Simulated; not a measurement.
Level of theory: DFT PBE, scalar-relativistic, plane waves, PAW, and for the lanthanide a 4f-in-core norm-conserving potential. All cells share a 660 eV cutoff and Γ-centred k meshes spaced about 0.3 Å⁻¹ or finer (0.25 for metals, 2π included). No spin polarisation.

These are static total energies at zero pressure.

Two relaxed structures of NdTl₂P₃:

A.

```cif
data_structure
_symmetry_space_group_name_H-M 'P4mm'
_symmetry_Int_Tables_number 99
_cell_length_a 4.1424
_cell_length_b 4.1424
_cell_length_c 8.3154
_cell_angle_alpha 90.000
_cell_angle_beta 90.000
_cell_angle_gamma 90.000
_cell_volume 142.69
loop_
_atom_site_label
_atom_site_type_symbol
_atom_site_symmetry_multiplicity
_atom_site_Wyckoff_symbol
_atom_site_fract_x
_atom_site_fract_y
_atom_site_fract_z
_atom_site_occupancy
Nd1 Nd 1 a 0.00000 0.00000 0.86845 1
Tl1 Tl 2 c 0.50000 0.00000 0.25730 1
P1 P 1 b 0.50000 0.50000 0.94539 1
P2 P 2 c 0.50000 0.00000 0.60955 1
```

B.

```cif
data_structure
_symmetry_space_group_name_H-M 'P3m1'
_symmetry_Int_Tables_number 156
_cell_length_a 5.3843
_cell_length_b 5.3843
_cell_length_c 6.6651
_cell_angle_alpha 90.000
_cell_angle_beta 90.000
_cell_angle_gamma 120.000
_cell_volume 167.34
loop_
_atom_site_label
_atom_site_type_symbol
_atom_site_symmetry_multiplicity
_atom_site_Wyckoff_symbol
_atom_site_fract_x
_atom_site_fract_y
_atom_site_fract_z
_atom_site_occupancy
Nd1 Nd 1 a 0.00000 0.00000 0.85699 1
Tl1 Tl 1 a 0.00000 0.00000 0.35618 1
Tl2 Tl 1 c 0.66667 0.33333 0.63026 1
P1 P 3 d 0.47607 0.52393 0.03819 1
```

Question: Which form is favoured at zero pressure, and by what margin per atom?

Answer: They are level within the accuracy (2 meV/atom apart, with B the lower in these runs). A has space group P4mm (No. 99), 23.8 Å³/atom and no gap on its mesh; B has space group P3m1 (No. 156), 27.9 Å³/atom and no gap. Counting P atoms around Nd and Tl (those within 1.25 times the shortest such distance or 1.15 times the sum of covalent radii, 1.27 where that leaves under three; a plus sign parts nearer from farther groups; the shortest distance is added where it exceeds 1.18 times the sum of covalent radii; a slash parts the counts of unlike sites), A has Nd 8, Tl 1+2 and B has Nd 6, Tl 3 from 3.2 Å/6 from 3.4 Å. B holds P–P units of three or more atoms (shortest 2.31 Å); in A the shortest P–P distance is 2.93 Å. In A, Nd has 8 P at 2.99–3.00 Å; Tl has 4 Tl at 2.93 Å, 1 P at 2.93 Å and 2 P at 3.32 Å; P on a site of symmetry 4mm has 4 Nd at 3.00 Å, 4 Tl at 3.32 Å and 4 P at 3.48 Å; 1 more site not described. In B, Nd is surrounded by 6 P at 2.96 Å and 5 Tl at 3.33–3.46 Å; Tl on its first site is surrounded by 2 Nd at 3.33–3.34 Å, 6 P at 3.43 Å and 3 Tl at 3.61 Å; P is surrounded by 2 P at 2.31 Å, 2 Nd at 2.96 Å, 2 P at 3.08 Å and 3 Tl at 3.25–3.43 Å; 1 more site not described. Both come from trial cells of a structure search, whose lowest cell (P-4m2, 23.5 Å³/atom) lies 126 meV/atom below the lower of the two.

The k mesh leaves some 4 meV/atom of noise in the energy of each metallic cell. These runs have no spin–orbit coupling, which can matter for Tl. Cells relaxed within their symmetry can be saddle points. Some structure types and database cells were kept out of the candidates from the start, so a known form may be missing.

The lanthanide is trivalent by construction, without f bands, f moments or other valences.

Time and hardware: 3 of the runs behind this (PBE cell relaxation; inputs of 6 atoms) took 4 to 4.3 min of wall time each, on one thread of Arm Neoverse V2. Launch command: `dft run input.yaml --threads 1 --pin off --max-ram 2816MiB --backend cpu --events-out ev --progress --plain --runs-dir out`. The hosts were shared, so the times are rough. The program was a development build.
